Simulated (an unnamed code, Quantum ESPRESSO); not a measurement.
# H-CC-F chair, 1 layer against a metal electrode, part 2 of 4

Aim: potential against charge for H-CC-F chair, 1 layer facing a metal electrode, and the capacitance that follows.

Quantum ESPRESSO 7.5; plane-wave DFT, PBE, GBRV ultrasoft pseudopotentials; geometry by the unnamed code with PAW datasets.

So far: Set-up; Relaxation with the unnamed code.

### Step 3. Ground state: charge -0.0163 e a cell

ESM with bc3 puts vacuum below and a metal electrode at the cell's upper end, z = c/2, which holds the counter charge and sets the zero of potential. tot_charge counts missing electrons, so a negative value adds electrons. The energies and forces that the log prints for charged cells are not used here.

Level of this step: plane-wave DFT, PBE, GBRV ultrasoft pseudopotentials (Quantum ESPRESSO 7.5).

q0.in

```
&control
  prefix = 'q0'
  outdir = './out'
  pseudo_dir = './pseudo'
  calculation = 'scf'
  tprnfor = .true.
/
&system
  ibrav = 0
  nat = 4
  ntyp = 3
  ecutwfc = 40
  ecutrho = 200
  occupations = 'smearing'
  smearing = 'fd'
  degauss = 0.004
  assume_isolated = 'esm'
  esm_bc = 'bc3'
  tot_charge = -0.0163
/
&electrons
  conv_thr = 1e-08
  mixing_beta = 0.4
  electron_maxstep = 120
  mixing_mode = 'local-TF'
/
ATOMIC_SPECIES
  F   18.9984  f_pbe_v1.4.uspp.F.UPF
  C   12.0110  c_pbe_v1.2.uspp.F.UPF
  H   1.0080  h_pbe_v1.4.uspp.F.UPF
CELL_PARAMETERS angstrom
  2.57323350630344 0.00000000000000 -0.00000000000000
  -1.28661675315172 2.22848558632808 0.00000000000000
  -0.00000000000000 0.00000000000000 18.90666666670000
ATOMIC_POSITIONS crystal
  F   0.666666666667 0.333333333333 0.080528096254
  C   0.666666666667 0.333333333333 0.153207239815
  C   0.333333333333 0.666666666667 0.178369670828
  H   0.333333333333 0.666666666667 0.236820281743
K_POINTS automatic
  36 36 1 0 0 0
```

On the command line:

```bash
$ OMP_NUM_THREADS=1 mpirun -n 4 pw.x -nk 4 -in q0.in > q0.out
```

The log of the run:

```text
Program PWSCF v.7.5 starts
[citation notice left out]

     Parallel version (MPI & OpenMP), running on       4 processor cores
     Number of MPI processes:                 4
     Threads/MPI process:                     1

     MPI processes distributed on     1 nodes
[...]
Current dimensions of program PWSCF are:
     Max number of different atomic species (ntypx) = 10
     Max number of k-points (npk) =  40000
     Max angular momentum in pseudopotentials (lmaxx) =  4
     Message from routine setup:
     using ibrav=0 with symmetry is DISCOURAGED, use correct ibrav instead

     K-points division:     npool     =       4
     Subspace diagonalization in iterative solution of the eigenvalue problem:
     a serial algorithm will be used

     G-vector sticks info
     --------------------
     sticks:   dense  smooth     PW     G-vecs:    dense   smooth      PW
     Sum         313     253     85                34733    24935    4665

     Using Slab Decomposition

     bravais-lattice index     =            0
     lattice parameter (alat)  =       4.8627  a.u.
     unit-cell volume          =     731.6453 (a.u.)^3
     number of atoms/cell      =            4
     number of atomic types    =            3
     number of electrons       =        16.02
     number of Kohn-Sham states=           12
     kinetic-energy cutoff     =      40.0000  Ry
     charge density cutoff     =     200.0000  Ry
     scf convergence threshold =      1.0E-08
     mixing beta               =       0.4000
     number of iterations used =            8  local-TF  mixing
     Exchange-correlation=  SLA  PW   PBX  PBC
                           (   1   4   3   4   0   0   0)

     Effective Screening Medium Method
     =================================
     Boundary Conditions: Vacuum-Slab-Metal
     total charge in unit cell        =  -0.0163
     grid points for fit at edges     =        4

     celldm(1)=   4.862707  celldm(2)=   0.000000  celldm(3)=   0.000000
     celldm(4)=   0.000000  celldm(5)=   0.000000  celldm(6)=   0.000000

     crystal axes: (cart. coord. in units of alat)
               a(1) = (   1.000000   0.000000  -0.000000 )
               a(2) = (  -0.500000   0.866025   0.000000 )
               a(3) = (  -0.000000   0.000000   7.347435 )

     reciprocal axes: (cart. coord. in units 2 pi/alat)
               b(1) = (  1.000000  0.577350  0.000000 )
               b(2) = ( -0.000000  1.154701 -0.000000 )
               b(3) = (  0.000000  0.000000  0.136102 )

     PseudoPot. # 1 for F  read from file:
     ./pseudo/f_pbe_v1.4.uspp.F.UPF
     Pseudo is Ultrasoft, Zval =  7.0
     Generated by new atomic code, or converted to UPF format
     Using radial grid of  799 points,  4 beta functions with:
                l(1) =   0
                l(2) =   0
                l(3) =   1
                l(4) =   1
     Q(r) pseudized with  8 coefficients,  rinner =    0.950   0.950   0.950

     PseudoPot. # 2 for C  read from file:
     ./pseudo/c_pbe_v1.2.uspp.F.UPF
     Pseudo is Ultrasoft + core correction, Zval =  4.0
     Generated by new atomic code, or converted to UPF format
     Using radial grid of  721 points,  4 beta functions with:
                l(1) =   0
                l(2) =   0
                l(3) =   1
                l(4) =   1
     Q(r) pseudized with  8 coefficients,  rinner =    1.100   1.100   1.100

     PseudoPot. # 3 for H  read from file:
     ./pseudo/h_pbe_v1.4.uspp.F.UPF
     Pseudo is Ultrasoft, Zval =  1.0
     Generated by new atomic code, or converted to UPF format
     Using radial grid of  615 points,  2 beta functions with:
                l(1) =   0
                l(2) =   0
     Q(r) pseudized with  8 coefficients,  rinner =    0.700

     atomic species   valence    mass     pseudopotential
     F                 7.00    18.99840     F ( 1.00)
     C                 4.00    12.01100     C ( 1.00)
     H                 1.00     1.00800     H ( 1.00)

      6 Sym. Ops. (no inversion) found

   Cartesian axes

     site n.     atom                  positions (alat units)
         1        F      tau(   1) = (   0.5000000   0.2886751   0.5916750  )
         2        C      tau(   2) = (   0.5000000   0.2886751   1.1256803  )
         3        C      tau(   3) = (  -0.0000000   0.5773503   1.3105596  )
         4        H      tau(   4) = (  -0.0000000   0.5773503   1.7400217  )

     number of k points=   127  Fermi-Dirac smearing, width (Ry)=  0.0040

     Number of k-points >= 100: set verbosity='high' to print them.

     Dense  grid:    34733 G-vectors     FFT dimensions: (  24,  24, 162)

     Smooth grid:    24935 G-vectors     FFT dimensions: (  20,  20, 144)

     Initial potential from superposition of free atoms

     starting charge      15.9999, renormalised to      16.0163

     negative rho (up, down):  3.650E-04 0.000E+00
     Starting wfcs are   13 randomized atomic wfcs

     Self-consistent Calculation

     iteration #  1     ecut=    40.00 Ry     beta= 0.40
     Davidson diagonalization with overlap
     ethr =  1.00E-02,  avg # of iterations =  5.5

     negative rho (up, down):  2.092E-06 0.000E+00

     total energy              =     -72.69050702 Ry
     estimated scf accuracy    <       0.21921244 Ry

     iteration #  2     ecut=    40.00 Ry     beta= 0.40
[...]
total energy              =     -72.71836162 Ry
     estimated scf accuracy    <       0.12014297 Ry

     iteration #  3     ecut=    40.00 Ry     beta= 0.40
[...]
negative rho (up, down):  2.426E-07 0.000E+00

[...]
total energy              =     -72.72519612 Ry
     estimated scf accuracy    <       0.03310588 Ry

     iteration #  4     ecut=    40.00 Ry     beta= 0.40
[...]
c_bands:  1 eigenvalues not converged
     c_bands:  1 eigenvalues not converged
     c_bands:  1 eigenvalues not converged
     c_bands:  3 eigenvalues not converged
     c_bands:  2 eigenvalues not converged
     c_bands:  2 eigenvalues not converged
     c_bands:  1 eigenvalues not converged
     c_bands:  2 eigenvalues not converged
     c_bands:  2 eigenvalues not converged
     c_bands:  1 eigenvalues not converged
     c_bands:  1 eigenvalues not converged
[...]
estimated scf accuracy    <       0.00098105 Ry

     iteration #  8     ecut=    40.00 Ry     beta= 0.40
[...]
c_bands:  1 eigenvalues not converged
     c_bands:  1 eigenvalues not converged
     c_bands:  2 eigenvalues not converged
     c_bands:  1 eigenvalues not converged
     c_bands:  1 eigenvalues not converged
     c_bands:  1 eigenvalues not converged
     c_bands:  1 eigenvalues not converged
     c_bands:  1 eigenvalues not converged
     c_bands:  1 eigenvalues not converged
     c_bands:  1 eigenvalues not converged
     c_bands:  1 eigenvalues not converged
     c_bands:  1 eigenvalues not converged
     c_bands:  1 eigenvalues not converged
[...]
negative rho (up, down):  4.515E-08 0.000E+00

[...]
total energy              =     -72.74319222 Ry
     estimated scf accuracy    <       0.00060313 Ry

     iteration #  9     ecut=    40.00 Ry     beta= 0.40
[...]
c_bands:  1 eigenvalues not converged
     c_bands:  1 eigenvalues not converged
     c_bands:  2 eigenvalues not converged
     c_bands:  1 eigenvalues not converged
     c_bands:  1 eigenvalues not converged
     c_bands:  1 eigenvalues not converged
     c_bands:  1 eigenvalues not converged
     c_bands:  1 eigenvalues not converged
[...]
total energy              =     -72.74217153 Ry
     estimated scf accuracy    <       0.00031016 Ry

     iteration # 10     ecut=    40.00 Ry     beta= 0.40
[...]
c_bands:  1 eigenvalues not converged
     c_bands:  1 eigenvalues not converged
     c_bands:  1 eigenvalues not converged
     c_bands:  1 eigenvalues not converged
[...]
negative rho (up, down):  9.086E-06 0.000E+00

[...]
total energy              =     -72.74059635 Ry
     estimated scf accuracy    <       0.00023196 Ry

     iteration # 11     ecut=    40.00 Ry     beta= 0.40
[...]
c_bands:  1 eigenvalues not converged
     c_bands:  1 eigenvalues not converged
     c_bands:  2 eigenvalues not converged
     c_bands:  1 eigenvalues not converged
     c_bands:  1 eigenvalues not converged
     c_bands:  1 eigenvalues not converged
     c_bands:  1 eigenvalues not converged
     c_bands:  1 eigenvalues not converged
     c_bands:  1 eigenvalues not converged
     c_bands:  1 eigenvalues not converged
     c_bands:  1 eigenvalues not converged
     c_bands:  2 eigenvalues not converged
     c_bands:  1 eigenvalues not converged
     c_bands:  1 eigenvalues not converged
     c_bands:  1 eigenvalues not converged
     c_bands:  1 eigenvalues not converged
[...]
negative rho (up, down):  4.538E-06 0.000E+00

[...]
total energy              =     -72.74104477 Ry
     estimated scf accuracy    <       0.00016271 Ry

     iteration # 12     ecut=    40.00 Ry     beta= 0.40
[...]
c_bands:  1 eigenvalues not converged
     c_bands:  1 eigenvalues not converged
[...]
negative rho (up, down):  3.854E-06 0.000E+00

[...]
total energy              =     -72.74093313 Ry
     estimated scf accuracy    <       0.00012411 Ry

     iteration # 13     ecut=    40.00 Ry     beta= 0.40
[...]
c_bands:  1 eigenvalues not converged
[...]
negative rho (up, down):  2.321E-05 0.000E+00

[...]
total energy              =     -72.74136238 Ry
     estimated scf accuracy    <       0.00010672 Ry

     iteration # 14     ecut=    40.00 Ry     beta= 0.40
[...]
c_bands:  1 eigenvalues not converged
     c_bands:  1 eigenvalues not converged
[...]
negative rho (up, down):  2.223E-05 0.000E+00

[...]
total energy              =     -72.74216998 Ry
     estimated scf accuracy    <       0.00019516 Ry

[...]
iteration # 19     ecut=    40.00 Ry     beta= 0.40
[...]
c_bands:  1 eigenvalues not converged
[...]
negative rho (up, down):  2.140E-04 0.000E+00

[...]
total energy              =     -72.74179293 Ry
     estimated scf accuracy    <       0.00001034 Ry

     iteration # 20     ecut=    40.00 Ry     beta= 0.40
[...]
negative rho (up, down):  1.972E-04 0.000E+00

[...]
total energy              =     -72.74171559 Ry
     estimated scf accuracy    <       0.00000113 Ry

     iteration # 21     ecut=    40.00 Ry     beta= 0.40
[...]
c_bands:  1 eigenvalues not converged
[...]
negative rho (up, down):  1.558E-04 0.000E+00

[...]
total energy              =     -72.74169309 Ry
     estimated scf accuracy    <       0.00000081 Ry

     iteration # 22     ecut=    40.00 Ry     beta= 0.40
[...]
negative rho (up, down):  1.425E-04 0.000E+00

[...]
total energy              =     -72.74163857 Ry
     estimated scf accuracy    <       0.00000009 Ry

     iteration # 23     ecut=    40.00 Ry     beta= 0.40
[...]
c_bands:  1 eigenvalues not converged
[...]
negative rho (up, down):  1.517E-04 0.000E+00

[...]
total energy              =     -72.74164681 Ry
     estimated scf accuracy    <       0.00000024 Ry

     iteration # 24     ecut=    40.00 Ry     beta= 0.40
[...]
negative rho (up, down):  1.505E-04 0.000E+00

[...]
total energy              =     -72.74162969 Ry
     estimated scf accuracy    <       0.00000005 Ry

     iteration # 25     ecut=    40.00 Ry     beta= 0.40
[...]
c_bands:  1 eigenvalues not converged
[...]
negative rho (up, down):  1.351E-04 0.000E+00

[...]
total energy              =     -72.74160205 Ry
     estimated scf accuracy    <       0.00000007 Ry

     iteration # 26     ecut=    40.00 Ry     beta= 0.40
[...]
c_bands:  1 eigenvalues not converged
[...]
negative rho (up, down):  1.383E-04 0.000E+00

[...]
End of self-consistent calculation

     Number of k-points >= 100: set verbosity='high' to print the bands.

     the Fermi energy is    -0.0568 ev

!    total energy              =     -72.74160059 Ry
     estimated scf accuracy    <          2.2E-09 Ry
     smearing contrib. (-TS)   =      -0.00011945 Ry
     internal energy E=F+TS    =     -72.74148114 Ry

     The total energy is F=E-TS. E is the sum of the following terms:
     one-electron contribution =   -3794.83098506 Ry
     hartree contribution      =    1902.17746891 Ry
     xc contribution           =     -17.32117890 Ry
     ewald contribution        =    1837.23321391 Ry

     convergence has been achieved in  26 iterations

     negative rho (up, down):  1.383E-04 0.000E+00

     Forces acting on atoms (cartesian axes, Ry/au):

     atom    1 type  1   force =     0.00000000   -0.00000000   -0.01093186
     atom    2 type  2   force =     0.00000000    0.00000000    0.00978146
     atom    3 type  2   force =     0.00000000    0.00000000   -0.00535557
     atom    4 type  3   force =     0.00000000    0.00000000    0.00593682

     Total force =     0.016707     Total SCF correction =     0.000160

[...]
=------------------------------------------------------------------------------=
   JOB DONE.
=------------------------------------------------------------------------------=
[...]
```

Hardware: 4 MPI ranks of Arm Neoverse V1, shared host.

The run finished, but its numbers are not taken as the system's. The fault: added electrons spill across the gap towards the electrode.

### Step 4. Ground state: charge -0.0082 e a cell

The charge is stepped; where the run before has converged, its density is the start.

q1.in, as its differences from the input of step 3:

```diff
@@ -1,3 +1,3 @@
 &control
-  prefix = 'q0'
+  prefix = 'q1'
   outdir = './out'
@@ -18,3 +18,3 @@
   esm_bc = 'bc3'
-  tot_charge = -0.0163
+  tot_charge = -0.0082
 /
@@ -25,2 +25,3 @@
   mixing_mode = 'local-TF'
+  startingpot = 'file'
 /
```

On the command line:

```bash
$ cp -r out/q0.save out/q1.save
$ OMP_NUM_THREADS=1 mpirun -n 4 pw.x -nk 4 -in q1.in > q1.out
```

The log of the run:

```text
[banner, memory and clock lines left out]
Program PWSCF v.7.5 starts
[...]
Message from routine setup:
[...]
number of electrons       =        16.01
     number of Kohn-Sham states=           12
     kinetic-energy cutoff     =      40.0000  Ry
     charge density cutoff     =     200.0000  Ry
[...]
number of k points=   127  Fermi-Dirac smearing, width (Ry)=  0.0040
[...]
Dense  grid:    34733 G-vectors     FFT dimensions: (  24,  24, 162)
[...]
The initial density is read from file :
[...]
negative rho (up, down):  1.383E-04 0.000E+00
     Starting wfcs are   13 randomized atomic wfcs
[...]
negative rho (up, down):  1.026E-04 0.000E+00
[...]
estimated scf accuracy    <       0.00212046 Ry
[...]
negative rho (up, down):  1.401E-04 0.000E+00
[...]
estimated scf accuracy    <       0.00132837 Ry
[...]
negative rho (up, down):  1.467E-04 0.000E+00
[...]
estimated scf accuracy    <       0.00024396 Ry
[...]
negative rho (up, down):  9.564E-05 0.000E+00
[...]
estimated scf accuracy    <       0.00009315 Ry
[...]
negative rho (up, down):  4.249E-05 0.000E+00
[...]
estimated scf accuracy    <       0.00005646 Ry
[...]
negative rho (up, down):  3.009E-05 0.000E+00
[...]
estimated scf accuracy    <       0.00002269 Ry
[...]
negative rho (up, down):  3.071E-05 0.000E+00
[...]
estimated scf accuracy    <       0.00001846 Ry
[...]
negative rho (up, down):  1.718E-05 0.000E+00
[...]
estimated scf accuracy    <       0.00001888 Ry
[...]
negative rho (up, down):  6.008E-05 0.000E+00
[...]
estimated scf accuracy    <       0.00000565 Ry
[...]
negative rho (up, down):  1.956E-04 0.000E+00
[...]
estimated scf accuracy    <       0.00000275 Ry
[...]
negative rho (up, down):  2.297E-04 0.000E+00
[...]
estimated scf accuracy    <       0.00000238 Ry
[...]
negative rho (up, down):  2.354E-04 0.000E+00
[...]
estimated scf accuracy    <       0.00000191 Ry
[...]
negative rho (up, down):  2.282E-04 0.000E+00
[...]
estimated scf accuracy    <       0.00000062 Ry
[...]
negative rho (up, down):  1.862E-04 0.000E+00
[...]
estimated scf accuracy    <       0.00000048 Ry
[...]
negative rho (up, down):  1.601E-04 0.000E+00
[...]
estimated scf accuracy    <       0.00000011 Ry
[...]
negative rho (up, down):  1.621E-04 0.000E+00
[...]
estimated scf accuracy    <       0.00000010 Ry
[...]
negative rho (up, down):  1.608E-04 0.000E+00
[...]
estimated scf accuracy    <       0.00000003 Ry
[...]
negative rho (up, down):  1.478E-04 0.000E+00
[...]
the Fermi energy is    -0.4770 ev
!    total energy              =     -72.73909296 Ry
     estimated scf accuracy    <          6.7E-09 Ry
     smearing contrib. (-TS)   =      -0.00008215 Ry
     internal energy E=F+TS    =     -72.73901081 Ry
[...]
one-electron contribution =   -3794.06920125 Ry
     hartree contribution      =    1901.41693988 Ry
     xc contribution           =     -17.31996336 Ry
     ewald contribution        =    1837.23321391 Ry
     convergence has been achieved in  18 iterations
     negative rho (up, down):  1.478E-04 0.000E+00
[...]
Total force =     0.016371     Total SCF correction =     0.000159
[...]
```

Hardware: 4 MPI ranks.

The run finished, but its numbers are not taken as the system's. The fault: added electrons spill across the gap towards the electrode.

(Part 2 of 4 ends here.)

[Logs are printed without paths, hosts, clocks, repeated set-up lines and the standing remarks that a program may print on its own settings, such as how far it seeks lower states.]

[Hosts, paths, dates, database ids (printed as entryN), source tags and the programs' standing remarks are cut or masked in the printed files.]

[Maps of the electrostatic potential energy from the unnamed code leave out the sawtooth potential of an applied field or a dipole correction, so their vacuum need not be flat; planar profiles and work functions include it.]
